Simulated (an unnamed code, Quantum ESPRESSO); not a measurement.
# Sc(0001), 4 layers, one monolayer of S on fcc sites: capacitance across a vacuum gap, part 2 of 7

How does the Fermi level of Sc(0001), 4 layers, one monolayer of S on fcc sites move as charge is added against a counter-electrode?

Quantum ESPRESSO 7.5; plane-wave DFT, PBE, GBRV ultrasoft pseudopotentials; geometry by the unnamed code with PAW datasets.

So far. Step 2 (Relaxation with the unnamed code): The relaxation lowers the energy by 192 meV an atom. Held were the atoms numbered 1 and 2; the forces quoted are those on the free ones.

**3. Ground state: charge -0.0285 e**

ESM with bc3 puts vacuum below and a metal electrode at the cell's upper end, z = c/2, which holds the counter charge and sets the zero of potential. tot_charge counts missing electrons, so a negative value adds electrons. The energies and forces that the log prints for charged cells are not used here.

Level of this step: plane-wave DFT, PBE, GBRV ultrasoft pseudopotentials (Quantum ESPRESSO 7.5).

Input file q0.in:

```
&control
  prefix = 'q0'
  outdir = './out'
  pseudo_dir = './pseudo'
  calculation = 'scf'
  tprnfor = .true.
/
&system
  ibrav = 0
  nat = 5
  ntyp = 2
  ecutwfc = 40
  ecutrho = 200
  occupations = 'smearing'
  smearing = 'mv'
  degauss = 0.02
  assume_isolated = 'esm'
  esm_bc = 'bc3'
  tot_charge = -0.0285
/
&electrons
  conv_thr = 1e-08
  mixing_beta = 0.4
  electron_maxstep = 120
  mixing_mode = 'local-TF'
/
ATOMIC_SPECIES
  Sc  44.9559  sc_pbe_v1.uspp.F.UPF
  S   32.0600  s_pbe_v1.4.uspp.F.UPF
CELL_PARAMETERS angstrom
  3.30999999998470 0.00000000000000 0.00000000000000
  1.65499999999235 2.86654408651325 0.00000000000000
  0.00000000000000 0.00000000000000 25.91421000000000
ATOMIC_POSITIONS crystal
  Sc  0.666666666667 0.666666666667 -0.108545454151
  Sc  -0.000000000000 -0.000000000000 -0.006745322151
  Sc  0.666666666667 0.666666666667 0.093603452151
  Sc  -0.000000000000 -0.000000000000 0.207985198298
  S   0.333333333333 0.333333333333 0.263773030064
K_POINTS automatic
  12 12 1 0 0 0
```

Command:

```console
OMP_NUM_THREADS=1 mpirun -n 4 pw.x -nk 4 -in q0.in > q0.out
```

What it wrote:

```text
Program PWSCF v.7.5 starts
[citation notice left out]

     Parallel version (MPI & OpenMP), running on       4 processor cores
     Number of MPI processes:                 4
     Threads/MPI process:                     1

     MPI processes distributed on     1 nodes
[...]
Current dimensions of program PWSCF are:
     Max number of different atomic species (ntypx) = 10
     Max number of k-points (npk) =  40000
     Max angular momentum in pseudopotentials (lmaxx) =  4
     Message from routine setup:
     using ibrav=0 with symmetry is DISCOURAGED, use correct ibrav instead

     K-points division:     npool     =       4
     Subspace diagonalization in iterative solution of the eigenvalue problem:
     a serial algorithm will be used

     G-vector sticks info
     --------------------
     sticks:   dense  smooth     PW     G-vecs:    dense   smooth      PW
     Sum         547     433    139                79151    56849    9909

     Using Slab Decomposition

     bravais-lattice index     =            0
     lattice parameter (alat)  =       6.2550  a.u.
     unit-cell volume          =    1659.2858 (a.u.)^3
     number of atoms/cell      =            5
     number of atomic types    =            2
     number of electrons       =        50.03
     number of Kohn-Sham states=           30
     kinetic-energy cutoff     =      40.0000  Ry
     charge density cutoff     =     200.0000  Ry
     scf convergence threshold =      1.0E-08
     mixing beta               =       0.4000
     number of iterations used =            8  local-TF  mixing
     Exchange-correlation=  SLA  PW   PBX  PBC
                           (   1   4   3   4   0   0   0)

     Effective Screening Medium Method
     =================================
     Boundary Conditions: Vacuum-Slab-Metal
     total charge in unit cell        =  -0.0285
     grid points for fit at edges     =        4

     celldm(1)=   6.254993  celldm(2)=   0.000000  celldm(3)=   0.000000
     celldm(4)=   0.000000  celldm(5)=   0.000000  celldm(6)=   0.000000

     crystal axes: (cart. coord. in units of alat)
               a(1) = (   1.000000   0.000000   0.000000 )
               a(2) = (   0.500000   0.866025   0.000000 )
               a(3) = (   0.000000   0.000000   7.829066 )

     reciprocal axes: (cart. coord. in units 2 pi/alat)
               b(1) = (  1.000000 -0.577350  0.000000 )
               b(2) = (  0.000000  1.154701  0.000000 )
               b(3) = (  0.000000  0.000000  0.127729 )

     PseudoPot. # 1 for Sc read from file:
     ./pseudo/sc_pbe_v1.uspp.F.UPF
     Pseudo is Ultrasoft + core correction, Zval = 11.0
     Generated by new atomic code, or converted to UPF format
     Using radial grid of  849 points,  6 beta functions with:
                l(1) =   0
                l(2) =   0
                l(3) =   1
                l(4) =   1
                l(5) =   2
                l(6) =   2
     Q(r) pseudized with  6 coefficients,  rinner =    1.200   1.200   1.200
                                                       1.200   1.200

     PseudoPot. # 2 for S  read from file:
     ./pseudo/s_pbe_v1.4.uspp.F.UPF
     Pseudo is Ultrasoft + core correction, Zval =  6.0
     Generated by new atomic code, or converted to UPF format
     Using radial grid of  907 points,  6 beta functions with:
                l(1) =   0
                l(2) =   0
                l(3) =   1
                l(4) =   1
                l(5) =   2
                l(6) =   2
     Q(r) pseudized with  8 coefficients,  rinner =    1.300   1.300   1.300
                                                       1.300   1.300

     atomic species   valence    mass     pseudopotential
     Sc               11.00    44.95590     Sc( 1.00)
     S                 6.00    32.06000     S ( 1.00)

      6 Sym. Ops. (no inversion) found

   Cartesian axes

     site n.     atom                  positions (alat units)
         1        Sc     tau(   1) = (   1.0000000   0.5773503  -0.8498096  )
         2        Sc     tau(   2) = (  -0.0000000  -0.0000000  -0.0528096  )
         3        Sc     tau(   3) = (   1.0000000   0.5773503   0.7328276  )
         4        Sc     tau(   4) = (   0.0000000   0.0000000   1.6283299  )
         5        S      tau(   5) = (   0.5000000   0.2886751   2.0650966  )

     number of k points=    19  Marzari-Vanderbilt smearing, width (Ry)=  0.0200
                       cart. coord. in units 2pi/alat
        k(    1) = (   0.0000000   0.0000000   0.0000000), wk =   0.0138889
        k(    2) = (   0.0000000   0.0962250   0.0000000), wk =   0.0833333
        k(    3) = (   0.0000000   0.1924501   0.0000000), wk =   0.0833333
        k(    4) = (   0.0000000   0.2886751   0.0000000), wk =   0.0833333
        k(    5) = (   0.0000000   0.3849002   0.0000000), wk =   0.0833333
        k(    6) = (   0.0000000   0.4811252   0.0000000), wk =   0.0833333
        k(    7) = (   0.0000000  -0.5773503   0.0000000), wk =   0.0416667
        k(    8) = (   0.0833333   0.1443376   0.0000000), wk =   0.0833333
        k(    9) = (   0.0833333   0.2405626   0.0000000), wk =   0.1666667
        k(   10) = (   0.0833333   0.3367877   0.0000000), wk =   0.1666667
[...]
k(   19) = (   0.3333333  -0.5773503   0.0000000), wk =   0.0277778

     Dense  grid:    79151 G-vectors     FFT dimensions: (  30,  30, 225)

     Smooth grid:    56849 G-vectors     FFT dimensions: (  25,  25, 200)

     Check: negative core charge=   -0.000003

     Initial potential from superposition of free atoms

     starting charge      49.9904, renormalised to      50.0285

     negative rho (up, down):  9.617E-04 0.000E+00
     Starting wfcs are   56 randomized atomic wfcs

     Self-consistent Calculation

     iteration #  1     ecut=    40.00 Ry     beta= 0.40
     Davidson diagonalization with overlap
     ethr =  1.00E-02,  avg # of iterations =  1.0

     negative rho (up, down):  6.664E-04 0.000E+00

     total energy              =    -401.42303203 Ry
     estimated scf accuracy    <      12.84569119 Ry

     iteration #  2     ecut=    40.00 Ry     beta= 0.40
[...]
negative rho (up, down):  1.132E-03 0.000E+00

[...]
total energy              =    -401.40246093 Ry
[...]
c_bands:  1 eigenvalues not converged
     c_bands:  1 eigenvalues not converged
[...]
negative rho (up, down):  1.808E-05 0.000E+00

[...]
total energy              =    -401.54596676 Ry
     estimated scf accuracy    <       1.34523747 Ry

     iteration # 10     ecut=    40.00 Ry     beta= 0.40
[...]
negative rho (up, down):  5.297E-04 0.000E+00

[...]
total energy              =    -401.42183784 Ry
     estimated scf accuracy    <       0.91878129 Ry

     iteration # 11     ecut=    40.00 Ry     beta= 0.40
[...]
c_bands:  1 eigenvalues not converged
     c_bands:  2 eigenvalues not converged
     c_bands:  1 eigenvalues not converged
     c_bands:  3 eigenvalues not converged
[...]
negative rho (up, down):  6.486E-05 0.000E+00

[...]
total energy              =    -401.49557372 Ry
     estimated scf accuracy    <       0.88140315 Ry

     iteration # 12     ecut=    40.00 Ry     beta= 0.40
[...]
c_bands:  2 eigenvalues not converged
     c_bands:  1 eigenvalues not converged
[...]
negative rho (up, down):  6.949E-05 0.000E+00

[...]
total energy              =    -401.50761218 Ry
     estimated scf accuracy    <       0.61815144 Ry

[... 24 further iterations ...]
     iteration # 37     ecut=    40.00 Ry     beta= 0.40
[...]
c_bands:  1 eigenvalues not converged
[...]
negative rho (up, down):  5.145E-04 0.000E+00

[...]
total energy              =    -401.49238590 Ry
     estimated scf accuracy    <       0.00001031 Ry

     iteration # 38     ecut=    40.00 Ry     beta= 0.40
[...]
c_bands:  1 eigenvalues not converged
[...]
negative rho (up, down):  6.590E-04 0.000E+00

[...]
total energy              =    -401.49084073 Ry
     estimated scf accuracy    <       0.00000434 Ry

     iteration # 39     ecut=    40.00 Ry     beta= 0.40
[...]
negative rho (up, down):  7.396E-04 0.000E+00

[...]
total energy              =    -401.48852674 Ry
     estimated scf accuracy    <       0.00000203 Ry

     iteration # 40     ecut=    40.00 Ry     beta= 0.40
[...]
negative rho (up, down):  7.990E-04 0.000E+00

[...]
total energy              =    -401.48783956 Ry
     estimated scf accuracy    <       0.00000149 Ry

     iteration # 41     ecut=    40.00 Ry     beta= 0.40
[...]
negative rho (up, down):  8.278E-04 0.000E+00

[...]
total energy              =    -401.48760596 Ry
     estimated scf accuracy    <       0.00000095 Ry

     iteration # 42     ecut=    40.00 Ry     beta= 0.40
[...]
negative rho (up, down):  8.501E-04 0.000E+00

[...]
total energy              =    -401.48740438 Ry
     estimated scf accuracy    <       0.00000041 Ry

     iteration # 43     ecut=    40.00 Ry     beta= 0.40
[...]
negative rho (up, down):  8.627E-04 0.000E+00

[...]
total energy              =    -401.48744063 Ry
     estimated scf accuracy    <       0.00000046 Ry

     iteration # 44     ecut=    40.00 Ry     beta= 0.40
[...]
negative rho (up, down):  8.798E-04 0.000E+00

[...]
total energy              =    -401.48710002 Ry
     estimated scf accuracy    <       0.00000007 Ry

     iteration # 45     ecut=    40.00 Ry     beta= 0.40
[...]
c_bands:  2 eigenvalues not converged
     c_bands:  1 eigenvalues not converged
[...]
negative rho (up, down):  8.776E-04 0.000E+00

[...]
total energy              =    -401.48707541 Ry
     estimated scf accuracy    <       0.00000007 Ry

     iteration # 46     ecut=    40.00 Ry     beta= 0.40
[...]
c_bands:  2 eigenvalues not converged
[...]
negative rho (up, down):  8.791E-04 0.000E+00

[...]
End of self-consistent calculation

          k = 0.0000 0.0000 0.0000 (  7095 PWs)   bands (ev):

   -52.6711 -52.3368 -52.1446 -52.1161 -31.3713 -31.1230 -31.1230 -30.9802
   -30.8350 -30.8350 -30.7758 -30.7060 -30.6627 -30.6627 -30.6232 -30.6232
   -15.7996  -7.6087  -7.1740  -6.3730  -5.1450  -4.1248  -4.1248  -3.3058
    -2.7243  -2.0917  -1.3907  -1.2711  -1.2642  -1.0520

          k = 0.0000 0.0962 0.0000 (  7099 PWs)   bands (ev):

   -52.6689 -52.3345 -52.1425 -52.1136 -31.3681 -31.1412 -31.1271 -30.9756
   -30.8552 -30.8393 -30.7709 -30.7080 -30.6817 -30.6675 -30.6395 -30.6271
   -15.7348  -7.4677  -7.0494  -6.2491  -5.0505  -4.4245  -4.1421  -3.2085
    -2.7066  -2.1361  -1.5813  -1.4086  -1.3575  -1.3191

          k = 0.0000 0.1925 0.0000 (  7093 PWs)   bands (ev):

   -52.6629 -52.3282 -52.1368 -52.1068 -31.3596 -31.1905 -31.1385 -30.9644
   -30.9056 -30.8510 -30.7687 -30.7360 -30.7065 -30.6805 -30.6802 -30.6379
   -15.5524  -7.0664  -6.6963  -5.9291  -5.2005  -4.5695  -4.2040  -3.1538
    -2.7149  -2.2186  -1.9002  -1.6677  -1.5198  -1.2262

          k = 0.0000 0.2887 0.0000 (  7083 PWs)   bands (ev):

   -52.6547 -52.3197 -52.1290 -52.0975 -31.3482 -31.2565 -31.1540 -30.9783
   -30.9443 -30.8669 -30.8293 -30.7484 -30.7356 -30.7017 -30.6983 -30.6527
   -15.2877  -6.5187  -6.2363  -5.9666  -5.2331  -4.3150  -4.1775  -3.1891
    -2.8087  -2.3733  -2.2640  -1.9546  -1.6887  -1.3978

          k = 0.0000 0.3849 0.0000 (  7081 PWs)   bands (ev):

   -52.6464 -52.3111 -52.1212 -52.0881 -31.3378 -31.3211 -31.1694 -31.0412
   -30.9431 -30.8994 -30.8827 -30.7952 -30.7238 -30.7159 -30.7085 -30.6674
   -15.0001  -6.8038  -5.8872  -5.4283  -4.7044  -4.4457  -3.8568  -3.2415
    -2.9262  -2.6079  -2.4650  -2.1761  -1.7344  -1.5650

          k = 0.0000 0.4811 0.0000 (  7099 PWs)   bands (ev):

   -52.6403 -52.3048 -52.1154 -52.0812 -31.3691 -31.3292 -31.1807 -31.0881
   -30.9727 -30.9291 -30.8943 -30.8180 -30.7288 -30.7192 -30.7094 -30.6782
   -14.7706  -7.2696  -5.5987  -4.6993  -4.5482  -4.2700  -3.7871  -3.2901
    -3.0168  -2.8044  -2.3913  -2.2498  -1.8070  -1.6744

[...]
the Fermi energy is    -2.7912 ev

!    total energy              =    -401.48703670 Ry
     estimated scf accuracy    <          5.2E-09 Ry
     smearing contrib. (-TS)   =      -0.00147950 Ry
     internal energy E=F+TS    =    -401.48555720 Ry

     The total energy is F=E-TS. E is the sum of the following terms:
     one-electron contribution =  -32061.04883933 Ry
     hartree contribution      =   16019.42057398 Ry
     xc contribution           =     -61.78923514 Ry
     ewald contribution        =   15701.93194329 Ry

     convergence has been achieved in  46 iterations

     negative rho (up, down):  8.791E-04 0.000E+00

     Forces acting on atoms (cartesian axes, Ry/au):

     atom    1 type  1   force =     0.00000000    0.00000000    0.01023871
     atom    2 type  1   force =     0.00000000    0.00000000   -0.01051177
     atom    3 type  1   force =     0.00000000    0.00000000   -0.00027756
     atom    4 type  1   force =     0.00000000    0.00000000   -0.00264025
     atom    5 type  2   force =     0.00000000    0.00000000    0.00358050

     Total force =     0.015336     Total SCF correction =     0.000293

[...]
=------------------------------------------------------------------------------=
   JOB DONE.
=------------------------------------------------------------------------------=
[...]
```

Read from the output:

| Quantity | Value |
| --- | --- |
| Fermi energy | -2.791 eV |
| vacuum line at the lower end of the cell, over the Fermi level | 3.565 eV |
| slope of the potential above | -0.5436 eV/Å |
| vacuum line at the upper end of the cell, over the Fermi level | 2.790 eV |

Electrostatic potential energy of an electron; zero at the Fermi level. Table of potential energy, planar mean by z:

| z (Å) | potential energy, planar mean (eV) |
| --- | --- |
| -12.5 | 3.57 |
| -12.0 | 3.57 |
| -11.5 | 3.57 |
| -11.0 | 3.57 |
| -10.5 | 3.57 |
| -10.0 | 3.57 |
| -9.5 | 3.57 |
| -9.0 | 3.57 |
| -8.5 | 3.56 |
| -8.0 | 3.56 |
| -7.5 | 3.56 |
| -7.0 | 3.56 |
| -6.5 | 3.54 |
| -6.0 | 3.50 |
| -5.5 | 3.38 |
| -5.0 | 3.07 |
| -4.5 | 2.24 |
| -4.0 | 0.208 |
| -3.5 | -5.08 |
| -3.0 | -12.0 |
| -2.5 | -10.2 |
| -2.0 | -2.24 |
| -1.5 | 0.951 |
| -1.0 | -2.02 |
| -0.5 | -9.74 |
| 0.0 | -11.6 |
| 0.5 | -4.29 |
| 1.0 | 0.561 |
| 1.5 | -0.829 |
| 2.0 | -8.36 |
| 2.5 | -12.5 |
| 3.0 | -6.04 |
| 3.5 | 0.531 |
| 4.0 | 1.82 |
| 4.5 | -1.47 |
| 5.0 | -9.31 |
| 5.5 | -12.4 |
| 6.0 | -6.99 |
| 6.5 | -9.67 |
| 7.0 | -10.6 |
| 7.5 | -0.148 |
| 8.0 | 4.22 |
| 8.5 | 4.95 |
| 9.0 | 4.88 |
| 9.5 | 4.66 |
| 10.0 | 4.39 |
| 10.5 | 4.13 |
| 11.0 | 3.86 |
| 11.5 | 3.58 |
| 12.0 | 3.31 |
| 12.5 | 3.04 |

The run needed 46 iterations to bring the estimated error under 1e-08 Ry.

Inside the slab this potential holds the local part of the pseudopotentials, which can be repulsive at the nuclei; only its value in the vacuum has a meaning of its own.

Gauss's law asks for a slope of 180.95 q/A = -0.544 eV/Å in the gap; the run gives -0.544.

[end of part 2 of 7]

[Logs are printed without paths, hosts, clocks, repeated set-up lines and the standing remarks that a program may print on its own settings, such as how far it seeks lower states.]

[Hosts, paths, dates, database ids (printed as entryN), source tags and the programs' standing remarks are cut or masked in the printed files.]

[Maps of the electrostatic potential energy from the unnamed code leave out the sawtooth potential of an applied field or a dipole correction, so their vacuum need not be flat; planar profiles and work functions include it.]
